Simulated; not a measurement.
**Calculated field gradients at the nuclei for CaH12Br2O6**

The cell is a refined structure from the COD whose atoms were relaxed with PBE, the cell held.

```
Ca H Br O
1.0
     8.16400    0.00000    0.00000
    -4.08200    7.07023    0.00000
     0.00000    0.00000    4.01600
Ca H Br O
1 12 2 6
Cartesian
  0.0000 0.0000 0.0000
  5.8719 0.7728 1.9261
  4.5588 4.6988 1.9261
  1.8153 1.5986 1.9261
  -2.2667 5.4716 2.0899
  1.7899 6.2974 2.0899
  0.4768 2.3714 2.0899
  3.0396 0.6872 3.6356
  6.0491 2.2888 3.6356
  3.1573 4.0943 3.6356
  -0.9247 2.9759 0.3804
  -1.0424 6.3830 0.3804
  1.9671 4.7815 0.3804
  0.0000 4.7135 1.6519
  4.0820 2.3567 2.3641
  6.4773 0.0000 2.0080
  -3.2387 5.6095 2.0080
  0.8433 1.4607 2.0080
  2.4457 0.0000 0.0000
  -1.2229 2.1181 0.0000
  2.8591 4.9522 0.0000
```

Sites (sets of like atoms) are named by element and the number of their first atom in this list.

The numbers come from a DFT calculation (r2SCAN, plane waves and PAW, scalar-relativistic, 500 eV cutoff, Γ-centred 4×4×6 k-points, Fermi–Dirac smearing 0.02 eV).

V_zz is the principal component of the electric field gradient with the largest magnitude, η = (V_xx − V_yy)/V_zz and C_Q = eQV_zz/h. Directions are in the Cartesian axes of the cell vectors above, for the atom listed; none is given where the gradient is under 0.02 or η is above 0.95.

```tsv
site	first atom	first shell	V_zz (10²¹ V/m²)	η	direction of V_zz (x, y, z)
Ca	1	9 O at 2.45–2.62 Å	0.56	0.00	0.00 0.00 1.00
H2	2	1 O at 0.99 Å	3.50	0.11	-0.59 0.80 -0.08
H8	8	1 O at 0.98 Å; also 1 Br at 2.34 Å	3.49	0.15	0.59 0.71 -0.39
Br	14	6 H at 2.34–2.43 Å; also 6 O at 3.31–3.38 Å	-7.25	0.00	0.00 0.00 1.00
O16	16	2 H at 0.99 Å, angle 104°; also 2 Ca at 2.62 Å	-13.80	0.78	0.00 0.11 0.99
O19	19	2 H at 0.98 Å, angle 106°; also 1 Ca at 2.45 Å	-15.34	0.70	0.00 0.48 0.88
```

An axis of threefold or higher order runs through Ca and Br, so V_zz lies along it and η is zero. At H2 and H8 V_zz points along its bond to O (within 2°) in each case. At O19 V_zz stands upright on the plane of its two bonds (within 1°).

The largest force is 0.5 eV/Å, so the atoms aren't at the calculated equilibrium and relaxing them would move these values. The lattice is static: at room temperature water may turn and average the couplings of its hydrogen.

The run behind this (21 atoms in its input) took 59 s of wall time on one thread of AMD EPYC 7R43 (Zen 3). The command was `dft run input.yaml --threads 1 --pin off --max-ram 2560MiB --backend cpu --events-out ev --progress --plain --runs-dir out`. The host was shared with other jobs. The program was a development build.
